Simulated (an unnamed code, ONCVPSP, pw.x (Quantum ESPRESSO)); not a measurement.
pw.x on bcc Cr: one setting changed

Potential: optimised norm-conserving Vanderbilt (ONCV), ONCVPSP 4.0.1.1 (patched build), LDA (Perdew-Wang 92); core [Ne], reference 3s2 3p6 3d5 4s1; waves: 3s+4s: rc 1.40 bohr, ncon 3, nbas 8, qcut 9.4 1/bohr, 2 projectors; 3p: rc 1.20 bohr, ncon 5, nbas 10, qcut 14 1/bohr, 2 projectors, debl 2 Ha; 3d: rc 2.15 bohr, ncon 5, nbas 8, qcut 7.6 1/bohr, 2 projectors, debl 0.8 Ha; local part: polynomial inside 0.85 bohr (lpopt 5, dvloc0 0 Ha); core correction: none.

The reference run (k-mesh 16³, cutoffs 160/640 Ry, Fermi–Dirac 0.01 Ry, mixing_beta 0.4, conv_thr 1e-9, no spin) gives 1.66 GPa at 10.845 Å³/atom, where all-electron LAPW gives 0.16 GPa. This run, with its own iteration cap, changes ecutrho/ecutwfc to 1, a wrong or extreme entry chosen on purpose.

```
&control
  calculation='scf', prefix='x', pseudo_dir='./', outdir='./tmp', tstress=.true., disk_io='none'
/
&system
  ibrav=0, nat=1, ntyp=1, ecutwfc=160, ecutrho=160, nbnd=15,
  occupations='smearing', smearing='fd', degauss=0.01
/
&electrons
  conv_thr=1e-09, mixing_beta=0.4, electron_maxstep=70
/
ATOMIC_SPECIES
Cr 1.0 Cr.UPF
CELL_PARAMETERS angstrom
  -1.39440797 1.39440797 1.39440797
  1.39440797 -1.39440797 1.39440797
  1.39440797 1.39440797 -1.39440797
ATOMIC_POSITIONS crystal
Cr 0.0000 0.0000 0.0000
K_POINTS automatic
16 16 16 0 0 0
```

```bash
pw.x < Cr.scf.in > Cr.scf.out
```

Problem. How does the run end?

Solution. It stops with "set_cutoff: ecutrho <= ecutwfc?!?".

```
Error in routine set_cutoff (1):
     ecutrho <= ecutwfc?!?
```

The run took about 0.5 s on one core of a shared host (AMD EPYC 9R45 96-Core Processor, 96 threads, 376 GiB, load 34).

Quantum ESPRESSO was version 7.5.
